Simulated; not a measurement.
**Te on Sc(0001): change of the work function**

Aim: the work function of Sc(0001) at several coverages of Te (hcp site), and the dipole that each adsorbate carries.

Program: an electronic-structure code. Level of theory: plane-wave DFT, PBE, built-in PAW, in the first sound run; inputs show where later runs differ. Results are calculated unless marked as measured.

Report form: the programs' logs are mostly left out.

## Step 1: The structure

The cell holds 4 atoms: 4 Sc. Its edges and angles: a = 3.310 Å, b = 3.310 Å, c = 25.914 Å, α = 90.0°, β = 90.0°, γ = 60.0°. Vacuum lies along c.

## Step 2: The clean slab

The bare slab comes first, as the zero from which every change is counted. The two lowest layers are held at bulk places and the upper ones relax. The dipole correction removes the false field that a one-sided slab makes across the periodic vacuum, so each face gets a flat vacuum level of its own.

The input, input.yaml:

```yaml
crystal:
  lattice:
    - [3.31, 0.0, 0.0]
    - [1.655, 2.8665440865, 0.0]
    - [0.0, 0.0, 25.91421]
  atoms:
    - { symbol: Sc, position: [0.6666666667, 0.6666666667, 0.3472998019] }
    - { symbol: Sc, position: [0.0, 0.0, 0.449099934] }
    - { symbol: Sc, position: [0.6666666667, 0.6666666667, 0.550900066] }
    - { symbol: Sc, position: [0.0, 0.0, 0.6527001981] }
kpoints:
  mp_grid: { grid: [10, 10, 1] }
hamiltonian:
  xc: pbe
scf:
  occupations: { method: fermi_dirac, width: 0.1 }
  convergence: { dr2_threshold: 1.0e-08 }
efield:
  axis: 3
  dipole_correction: true
  ramp_position: 0.97
  ramp_width: 0.06
relax:
  f_tol: 0.02
  max_steps: 60
  constraints: [{ sites: [0, 1] }]
output:
  write_potential: true
  write_density: true
  volumetric_format: npy
```

The run is started by

```bash
$ dft run input.yaml --threads 4 --pin off --max-ram 12288MiB --backend cpu --events-out ev --progress --plain --runs-dir out
```

Wall time 7.1 s (4 threads of Arm Neoverse V1, shared host); peak memory 0.61 GiB; 24 s of CPU time.

The steps of the relaxation:

```csv
step,energy less that of the first step (eV),largest force component (eV/Å)
1,0.0000,0.2480
2,-0.0174,0.0012
```

Forces are held to the 6 operations that the run works with; a distortion that breaks them can't arise in this run.

The atoms that moved most (Å):

```csv
atom,dx,dy,dz,length
Sc4,0.000,0.000,-0.149,0.149
Sc3,0.000,0.000,-0.019,0.019
```

The relaxed structure:

```xyz
4
Lattice="3.3100 0.0000 0.0000 1.6550 2.8665 0.0000 0.0000 0.0000 25.9142" Properties=species:S:1:pos:R:3
Sc    3.3100    1.9110    9.0000
Sc    0.0000    0.0000   11.6381
Sc    3.3100    1.9110   14.2572
Sc    0.0000    0.0000   16.7656
```

This step gave:

* energy at zero smearing: -8541.7255 eV
* work function, upper face: 3.589 eV
* work function, lower face: 3.647 eV
* dipole along the normal: 0.003030 e·Å
* step between the vacuum levels: -0.05778 eV

Running mean over 2.638 Å of the planar mean; the ramp of the sawtooth is left out. The electron's electrostatic potential energy less the Fermi level by z:

```csv
z (Å),electron's electrostatic potential energy less the Fermi level (eV)
4,3.64
5,3.61
6,3.38
7,1.89
8,-3.48
9,-5.55
10,-5.26
11,-5.16
12,-5.24
13,-5.32
14,-5.19
15,-5.57
16,-5.77
17,-5.50
18,-2.17
19,2.46
20,3.42
21,3.57
22,3.59
```

The relaxation took 2 steps and lowered the energy by 0.017 eV; the largest force on the free atoms ends at 0.0012 eV/Å.

The work function of the upper face is 3.59 eV.

## Step 3: The covered slab, k-mesh 4×4×1, coverage 0.111 ML

System of this step: Te/Sc(0001). The cell holds 37 atoms: 36 Sc and 1 Te. Cell: a = 9.930 Å, b = 9.930 Å, c = 28.375 Å, α = 90.0°, β = 90.0°, γ = 60.0°. Vacuum lies along c.

The clean slab as it ended is repeated in the plane and the adsorbate is set on one face; the cell's size fixes the coverage, and the k-mesh shrinks with it to keep the sampling density about even. Adsorbate and upper layers relax, since the dipole depends on the height.

The input, input.yaml:

```yaml
crystal:
  lattice:
    - [9.93, 0.0, 0.0]
    - [4.965, 8.5996322595, 0.0]
    - [0.0, 0.0, 28.374583645]
  atoms:
    - { symbol: Sc, position: [0.2222222222, 0.2222222222, 0.3171852709] }
    - { symbol: Sc, position: [0.0, 0.0, 0.4101582651] }
    - { symbol: Sc, position: [0.2222222222, 0.2222222222, 0.5024622223] }
    - { symbol: Sc, position: [0.0, 0.0, 0.5908673128] }
    - { symbol: Sc, position: [0.2222222222, 0.5555555556, 0.3171852709] }
    - { symbol: Sc, position: [0.0, 0.3333333333, 0.4101582651] }
    - { symbol: Sc, position: [0.2222222222, 0.5555555556, 0.5024622223] }
    - { symbol: Sc, position: [0.0, 0.3333333333, 0.5908673128] }
[... 25 atom lines left out ...]
    - { symbol: Sc, position: [0.6666666667, 0.6666666667, 0.4101582651] }
    - { symbol: Sc, position: [0.8888888889, 0.8888888889, 0.5024622223] }
    - { symbol: Sc, position: [0.6666666667, 0.6666666667, 0.5908673128] }
    - { symbol: Te, position: [0.2222222222, 0.2222222222, 0.6828147291] }
kpoints:
  mp_grid: { grid: [4, 4, 1] }
hamiltonian:
  xc: pbe
scf:
  occupations: { method: fermi_dirac, width: 0.1 }
  convergence: { dr2_threshold: 1.0e-08 }
efield:
  axis: 3
  dipole_correction: true
  ramp_position: 0.97
  ramp_width: 0.06
relax:
  f_tol: 0.02
  max_steps: 60
  constraints:
    - { sites: [0, 1, 4, 5, 8, 9, 12, 13, 16, 17, 20, 21, 24, 25, 28, 29, 32, 33] }
output:
  bader: true
  write_potential: true
  write_density: true
  volumetric_format: npy
```

Elapsed: 14 min, on 4 threads; peak memory 9.8 GiB.

The steps of the relaxation:

```csv
step,energy less that of the first step (eV),largest force component (eV/Å)
1,0.0000,1.9437
2,-0.4038,1.0181
3,-0.4831,0.4102
4,-0.4977,0.0837
5,-0.4991,0.0044
```

Forces are held to the 6 operations that the run works with; a distortion that breaks them can't arise in this run.

The atoms that moved most (Å):

```csv
atom,dx,dy,dz,length
Te37,0.000,0.000,-0.383,0.383
Sc3,0.000,0.000,-0.047,0.047
Sc16,0.000,0.036,0.016,0.040
Sc20,-0.032,-0.018,0.016,0.040
Sc8,0.032,-0.018,0.016,0.040
Sc28,0.026,-0.015,0.006,0.031
Sc4,-0.026,-0.015,0.006,0.031
Sc12,0.000,0.030,0.006,0.031
```

Final coordinates:

```xyz
37
Lattice="9.9300 0.0000 0.0000 4.9650 8.5996 0.0000 0.0000 0.0000 28.3746" Properties=species:S:1:pos:R:3
Sc    3.3100    1.9110    9.0000
Sc    0.0000    0.0000   11.6381
Sc    3.3100    1.9110   14.2100
Sc   -0.0260   -0.0150   16.7715
Sc    4.9650    4.7776    9.0000
Sc    1.6550    2.8665   11.6381
Sc    4.9628    4.7813   14.2663
Sc    1.6865    2.8483   16.7815
Sc    6.6200    7.6441    9.0000
Sc    3.3100    5.7331   11.6381
Sc    6.6156    7.6441   14.2663
Sc    3.3100    5.7631   16.7715
Sc    6.6200    1.9110    9.0000
Sc    3.3100    0.0000   11.6381
Sc    6.6222    1.9072   14.2663
Sc    3.3100    0.0364   16.7815
Sc    8.2750    4.7776    9.0000
Sc    4.9650    2.8665   11.6381
Sc    8.2750    4.7776   14.2510
Sc    4.9335    2.8483   16.7815
Sc    9.9300    7.6441    9.0000
Sc    6.6200    5.7331   11.6381
Sc    9.9344    7.6441   14.2663
Sc    6.6276    5.7287   16.7427
Sc    9.9300    1.9110    9.0000
Sc    6.6200    0.0000   11.6381
Sc    9.9278    1.9072   14.2663
Sc    6.6460   -0.0150   16.7715
Sc   11.5850    4.7776    9.0000
Sc    8.2750    2.8665   11.6381
Sc   11.5872    4.7813   14.2663
Sc    8.2750    2.8754   16.7427
Sc   13.2400    7.6441    9.0000
Sc    9.9300    5.7331   11.6381
Sc   13.2400    7.6441   14.2576
Sc    9.9224    5.7287   16.7427
Te    3.3100    1.9110   18.9920
```

This step gave:

```
energy at zero smearing        : -83858.4563 eV
work function, upper face      : 3.909 eV
work function, lower face      : 3.648 eV
dipole along the normal        : -0.1234 e·Å
step between the vacuum levels : 0.2615 eV
```

Running mean over 2.638 Å of the planar mean; the ramp of the sawtooth is left out. The electron's electrostatic potential energy less the Fermi level by z:

```csv
z (Å),electron's electrostatic potential energy less the Fermi level (eV)
3.5,3.65
4.0,3.64
4.5,3.64
5.0,3.61
5.5,3.55
6.0,3.39
6.5,2.96
7.0,1.89
7.5,-0.470
8.0,-3.48
8.5,-5.17
9.0,-5.55
9.5,-5.42
10.0,-5.26
10.5,-5.18
11.0,-5.16
11.5,-5.19
12.0,-5.24
12.5,-5.31
13.0,-5.33
13.5,-5.25
14.0,-5.20
14.5,-5.26
15.0,-5.58
15.5,-5.91
16.0,-5.76
16.5,-5.63
17.0,-5.58
17.5,-4.80
18.0,-2.44
18.5,0.355
19.0,2.01
19.5,2.80
20.0,3.27
20.5,3.50
21.0,3.72
21.5,3.86
22.0,3.90
22.5,3.91
23.0,3.91
23.5,3.91
24.0,3.91
24.5,3.91
25.0,3.91
```

The relaxation took 5 steps and lowered the energy by 0.50 eV; the largest force on the free atoms ends at 0.0044 eV/Å.

The covered face has 3.91 eV, +0.32 eV against the clean one; the bare back face has moved by +0.00 eV, a measure of how thin the slab is.

## Step 4: Adsorbate added, k-mesh 5×5×1, coverage 0.25 ML

System of this step: Te/Sc(0001). The cell holds 17 atoms: 16 Sc and 1 Te. Cell: a = 6.620 Å, b = 6.620 Å, c = 28.375 Å, α = 90.0°, β = 90.0°, γ = 60.0°. Vacuum lies along c.

Another coverage, to see how the dipoles act on each other as their distance changes.

The input, input.yaml:

```yaml
crystal:
  lattice:
    - [6.62, 0.0, 0.0]
    - [3.31, 5.733088173, 0.0]
    - [0.0, 0.0, 28.374583645]
  atoms:
    - { symbol: Sc, position: [0.3333333333, 0.3333333333, 0.3171852709] }
    - { symbol: Sc, position: [0.0, 0.0, 0.4101582651] }
    - { symbol: Sc, position: [0.3333333333, 0.3333333333, 0.5024622223] }
    - { symbol: Sc, position: [0.0, 0.0, 0.5908673128] }
    - { symbol: Sc, position: [0.3333333333, 0.8333333333, 0.3171852709] }
    - { symbol: Sc, position: [0.0, 0.5, 0.4101582651] }
    - { symbol: Sc, position: [0.3333333333, 0.8333333333, 0.5024622223] }
    - { symbol: Sc, position: [0.0, 0.5, 0.5908673128] }
    - { symbol: Sc, position: [0.8333333333, 0.3333333333, 0.3171852709] }
    - { symbol: Sc, position: [0.5, 0.0, 0.4101582651] }
    - { symbol: Sc, position: [0.8333333333, 0.3333333333, 0.5024622223] }
    - { symbol: Sc, position: [0.5, 0.0, 0.5908673128] }
    - { symbol: Sc, position: [0.8333333333, 0.8333333333, 0.3171852709] }
    - { symbol: Sc, position: [0.5, 0.5, 0.4101582651] }
    - { symbol: Sc, position: [0.8333333333, 0.8333333333, 0.5024622223] }
    - { symbol: Sc, position: [0.5, 0.5, 0.5908673128] }
    - { symbol: Te, position: [0.3333333333, 0.3333333333, 0.6828147291] }
kpoints:
  mp_grid: { grid: [5, 5, 1] }
hamiltonian:
  xc: pbe
scf:
  occupations: { method: fermi_dirac, width: 0.1 }
  convergence: { dr2_threshold: 1.0e-08 }
efield:
  axis: 3
  dipole_correction: true
  ramp_position: 0.97
  ramp_width: 0.06
relax:
  f_tol: 0.02
  max_steps: 60
  constraints: [{ sites: [0, 1, 4, 5, 8, 9, 12, 13] }]
output:
  bader: true
  dos: { projected: true, e_range: [-8, 4] }
  write_potential: true
  write_density: true
  volumetric_format: npy
  elf: true
```

It took 2.9 min on 4 threads; peak memory 2.9 GiB; 11 min of CPU time.

Step by step:

```csv
step,energy less that of the first step (eV),largest force component (eV/Å)
1,0.0000,2.0743
2,-0.4246,1.1120
3,-0.4637,0.8168
4,-0.5020,0.6985
5,-0.5351,0.1036
6,-0.5359,0.0046
```

Forces are held to the 6 operations that the run works with; a distortion that breaks them can't arise in this run.

The atoms that moved most (Å):

```csv
atom,dx,dy,dz,length
Te17,0.000,0.000,-0.414,0.414
Sc3,0.000,0.000,-0.068,0.068
Sc16,-0.030,-0.017,-0.010,0.036
Sc12,0.000,0.035,-0.010,0.036
Sc8,0.030,-0.017,-0.010,0.036
Sc4,0.000,0.000,0.031,0.031
Sc7,-0.013,0.007,0.025,0.029
Sc11,0.000,-0.015,0.025,0.029
```

Final coordinates:

```
Sc Te
1.0
     6.62000    0.00000    0.00000
     3.31000    5.73309    0.00000
     0.00000    0.00000   28.37458
Sc Te
16 1
Direct
  0.33333 0.33333 0.31719
  0.00000 0.00000 0.41016
  0.33333 0.33333 0.50007
  0.00000 0.00000 0.59195
  0.33333 0.83333 0.31719
  0.00000 0.50000 0.41016
  0.33080 0.83460 0.50333
  0.00607 0.49696 0.59052
  0.83333 0.33333 0.31719
  0.50000 0.00000 0.41016
  0.83460 0.33080 0.50333
  0.49696 0.00607 0.59052
  0.83333 0.83333 0.31719
  0.50000 0.50000 0.41016
  0.83460 0.83460 0.50333
  0.49696 0.49696 0.59052
  0.33333 0.33333 0.66823
```

Numbers from this step:

```
energy at zero smearing        : -41149.8610 eV
work function, upper face      : 4.252 eV
work function, lower face      : 3.650 eV
dipole along the normal        : -0.1263 e·Å
step between the vacuum levels : 0.6024 eV
```

The density of states has structure finer than the step of the table below, so its rows give means over 0.25 eV, whole bins alone (the curve runs from -8 to 0.75 eV). Peaks (eV: height): -0.780: 38.6, -0.450: 37.4, -0.120: 48.0, -0.030: 121, 0.090: 48.6, 0.270: 62.2, 0.450: 65.1.

The density of states by energy, zero at the Fermi level; means over each step:

energy (eV), density of states (states/eV a cell) and a bar:
```
    -5.00          0 
    -4.75          1 #
    -4.50          1 #
    -4.25          2 #
    -4.00          3 ##
    -3.75          3 ##
    -3.50          5 ###
    -3.25          2 #
    -3.00         10 #######
    -2.75         10 #######
    -2.50         10 ######
    -2.25          9 ######
    -2.00          5 ###
    -1.75         13 #########
    -1.50         11 ########
    -1.25         15 ##########
    -1.00         16 ##########
    -0.75         21 ##############
    -0.50         17 ###########
    -0.25         27 ##################
     0.00         45 ##############################
     0.25         30 ####################
     0.50         28 ###################
```

Projected DOS per atom over height of the atomic layer and energy from the Fermi level. Layers: Sc4 Sc4 Sc4 Sc4 Te from below.

Values in states/eV, 22 rows by 5 columns, each cell a mean:
```
2.03 0.90 0.86 2.24 0.47
2.72 1.33 1.07 1.73 0.16
2.10 1.88 1.92 1.78 0.17
1.10 1.10 1.18 1.04 0.25
0.99 1.07 1.18 1.00 0.50
0.64 0.76 0.68 0.54 0.55
0.62 0.71 0.72 0.52 0.90
0.43 0.44 0.40 0.25 1.46
0.28 0.28 0.32 0.49 4.00
0.39 0.33 0.28 0.55 3.10
0.16 0.19 0.18 0.24 0.47
0.19 0.19 0.19 0.22 0.30
0.08 0.15 0.16 0.09 0.08
0.05 0.12 0.12 0.04 0.03
0.00 0.00 0.00 0.00 0.00
0.00 0.00 0.00 0.00 0.00
0.00 0.00 0.00 0.00 0.00
0.00 0.00 0.00 0.00 0.00
0.00 0.00 0.00 0.00 0.00
0.00 0.00 0.00 0.00 0.00
0.00 0.00 0.00 0.00 0.00
0.00 0.00 0.00 0.00 0.00
```
Columns: height of the atomic layer (Å) from 9 to 19.0 (not evenly spaced); rows upwards: energy from the Fermi level (eV) from -7.96 to 0.745.

Electrostatic potential energy in the ca plane at fractional y = 0.331, with atoms of Sc and Te within 0.2 Å of it. With pseudopotentials it is smooth inside the atoms' cores, unlike the true potential.

Values in eV, 10 rows by 16 columns, each cell a mean:
```
 -1   1   2  -3 -21  -7   2   1   3   5   5   5   5   5   5   5
 -5   4   3  -8 -26 -14   3   3   4   5   5   5   5   5   5   5
 -1   2   2  -3 -21  -7   2   1   3   5   5   5   5   5   5   5
  3  -4  -3   2  -1   2  -3  -5   3   5   5   6   6   5   5   5
  3  -4  -3   2  -1   2  -4  -6   1   0   4   6   6   5   5   5
 -1   1   1  -5 -21  -5   1   0  -9  -9  -1   5   6   5   5   5
 -5   4   3 -11 -26 -11   3   2  -6   4  -5   5   6   5   5   5
 -1   2   2  -5 -21  -5   1   0  -9  -9  -1   5   6   5   5   5
  3  -4  -3   2  -1   2  -4  -6   0  -1   4   6   6   5   5   5
  3  -4  -3   2  -1   2  -3  -6   3   5   5   6   6   5   5   5
```
Columns run along c (16.0 Å, from fractional 0.35 to 0.91 of the cell; values clipped at the 3rd and 97th percentile), rows up along a (6.6 Å). Atoms in or near the plane, at fractional coordinates: Sc at (0.50, 0.33), Sc at (0.50, 0.83), Te at (0.67, 0.33).

Valence density in the ca plane at fractional y = 0.331, with atoms of Sc and Te within 0.2 Å of it. It is the smooth field of the valence electrons, not physical close to the nuclei.

Ten steps, logarithmic in the rise over the least value, from '0' (0 e/Å³) to '9' (15 e/Å³), each cell a mean:
```
11111111111344211111100000000000000000000000
21111111113677421111100000000000000000000000
31111111114788621111100000000000000000000000
31111111114787521111100000000000000000000000
21111111112565311111100000000000000000000000
11111111111222111111100000000000000000000000
11112221111111111122210000000000000000000000
11112221111111111123211111100000000000000000
11111211111111111122211222211000000000000000
11111111112443211111112344431000000000000000
21111111124776411111123478742100000000000000
31111111125887521111123589953100000000000000
31111111125787411111123589852100000000000000
21111111113565211111112356532100000000000000
11111111111222111111112233321000000000000000
11112221111111111122211111110000000000000000
11112221111111111123211110000000000000000000
11111211111111111122110000000000000000000000
```
Columns run along c (16.0 Å, from fractional 0.35 to 0.91 of the cell), rows up along a (6.6 Å). Atoms in or near the plane, at fractional coordinates: Sc at (0.50, 0.33), Sc at (0.50, 0.83), Te at (0.67, 0.33).

ELF in the ca plane at fractional y = 0.331, with atoms of Sc and Te within 0.2 Å of it. It is the smooth field of the valence electrons, not physical close to the nuclei.

Values, 10 rows by 16 columns, each cell a mean:
```
0.25 0.36 0.36 0.23 0.55 0.25 0.42 0.34 0.17 0.07 0.03 0.01 0.00 0.00 0.00 0.00
0.30 0.71 0.66 0.33 0.45 0.41 0.70 0.76 0.34 0.03 0.00 0.00 0.00 0.00 0.00 0.00
0.25 0.37 0.36 0.23 0.56 0.25 0.43 0.34 0.17 0.07 0.03 0.01 0.00 0.00 0.00 0.00
0.38 0.13 0.14 0.37 0.19 0.32 0.16 0.12 0.23 0.42 0.28 0.07 0.01 0.00 0.00 0.00
0.38 0.14 0.15 0.35 0.19 0.36 0.18 0.15 0.56 0.69 0.63 0.23 0.02 0.00 0.00 0.00
0.25 0.37 0.38 0.23 0.56 0.25 0.36 0.30 0.53 0.38 0.73 0.40 0.05 0.00 0.00 0.00
0.30 0.72 0.68 0.38 0.45 0.38 0.60 0.51 0.36 0.10 0.70 0.46 0.06 0.00 0.00 0.00
0.25 0.37 0.38 0.24 0.56 0.25 0.36 0.30 0.53 0.38 0.73 0.40 0.05 0.00 0.00 0.00
0.37 0.13 0.14 0.34 0.18 0.36 0.17 0.14 0.57 0.68 0.63 0.24 0.03 0.00 0.00 0.00
0.38 0.14 0.15 0.38 0.19 0.33 0.17 0.13 0.23 0.43 0.29 0.08 0.01 0.00 0.00 0.00
```
Columns run along c (16.0 Å, from fractional 0.35 to 0.91 of the cell), rows up along a (6.6 Å). Atoms in or near the plane, at fractional coordinates: Sc at (0.50, 0.33), Sc at (0.50, 0.83), Te at (0.67, 0.33).

The relaxation took 6 steps and lowered the energy by 0.54 eV; the largest force on the free atoms ends at 0.0046 eV/Å.

By hand: a sheet of dipoles makes a step −p/(ε₀A) in the electron's potential. With e/ε₀ = 180.95 V·Å, p = -0.1263 e·Å and A = 37.95 Å², that is −180.95 × (-0.1263) / 37.95 = +0.602 eV, and the two vacuum levels of the run differ by +0.602 eV.

The covered face has 4.25 eV, +0.66 eV against the clean one; the bare back face has moved by +0.00 eV, a measure of how thin the slab is.

## Step 5: The covered slab, k-mesh 5×5×1, coverage 0.5 ML

System of this step: Te/Sc(0001). The cell holds 18 atoms: 16 Sc and 2 Te. Its edges and angles: a = 6.620 Å, b = 6.620 Å, c = 28.375 Å, α = 90.0°, β = 90.0°, γ = 60.0°. Vacuum lies along c.

Edit input.yaml of step 4 so:

```diff
@@ -23,2 +23,3 @@
     - { symbol: Te, position: [0.3333333333, 0.3333333333, 0.6828147291] }
+    - { symbol: Te, position: [0.8333333333, 0.3333333333, 0.6828147291] }
 kpoints:
@@ -45,2 +46 @@
   volumetric_format: npy
-  elf: true
```

Elapsed: 3.9 min, on 4 threads; peak memory 3.4 GiB.

The steps of the relaxation:

```csv
step,energy less that of the first step (eV),largest force component (eV/Å)
1,0.0000,1.4254
2,-0.5398,0.3651
3,-0.5712,0.1340
4,-0.5775,0.0066
```

Forces are held to the 4 operations that the run works with; a distortion that breaks them can't arise in this run.

The atoms that moved most (Å):

```csv
atom,dx,dy,dz,length
Te18,0.000,0.033,-0.311,0.313
Te17,0.000,0.033,-0.311,0.313
Sc4,0.000,0.062,0.041,0.075
Sc12,0.000,0.062,0.041,0.075
Sc11,0.000,-0.006,-0.050,0.050
Sc3,0.000,-0.006,-0.050,0.050
Sc7,0.000,0.007,0.033,0.034
Sc15,0.000,0.007,0.033,0.034
```

The relaxed structure:

```xyz
18
Lattice="6.6200 0.0000 0.0000 3.3100 5.7331 0.0000 0.0000 0.0000 28.3746" Properties=species:S:1:pos:R:3
Sc    3.3100    1.9110    9.0000
Sc    0.0000    0.0000   11.6381
Sc    3.3100    1.9048   14.2071
Sc    0.0000    0.0624   16.8063
Sc    4.9650    4.7776    9.0000
Sc    1.6550    2.8665   11.6381
Sc    4.9650    4.7844   14.2904
Sc    1.6550    2.8451   16.7811
Sc    6.6200    1.9110    9.0000
Sc    3.3100    0.0000   11.6381
Sc    6.6200    1.9048   14.2071
Sc    3.3100    0.0624   16.8063
Sc    8.2750    4.7776    9.0000
Sc    4.9650    2.8665   11.6381
Sc    8.2750    4.7844   14.2904
Sc    4.9650    2.8451   16.7811
Te    3.3100    1.9440   19.0635
Te    6.6200    1.9440   19.0635
```

The relaxation took 4 steps and lowered the energy by 0.58 eV; the largest force on the free atoms ends at 0.0066 eV/Å.

The covered face has 4.51 eV, +0.92 eV against the clean one; the bare back face has moved by +0.00 eV, a measure of how thin the slab is.

(Continued in part 2 of 2.)

[Logs are printed without paths, hosts, clocks, repeated set-up lines and the standing remarks that a program may print on its own settings, such as how far it seeks lower states.]

[Hosts, paths, dates, database ids (printed as entryN), source tags and the programs' standing remarks are cut or masked in the printed files.]

[Maps of the electrostatic potential energy from the program leave out the sawtooth potential of an applied field or a dipole correction, so their vacuum need not be flat; planar profiles and work functions include it.]

[The density of states shown here was stored with 400 of the rows of the run's finer table, so its peaks can read low, often by over a quarter, or be missed, and its means over a window can be off by a tenth or more.]
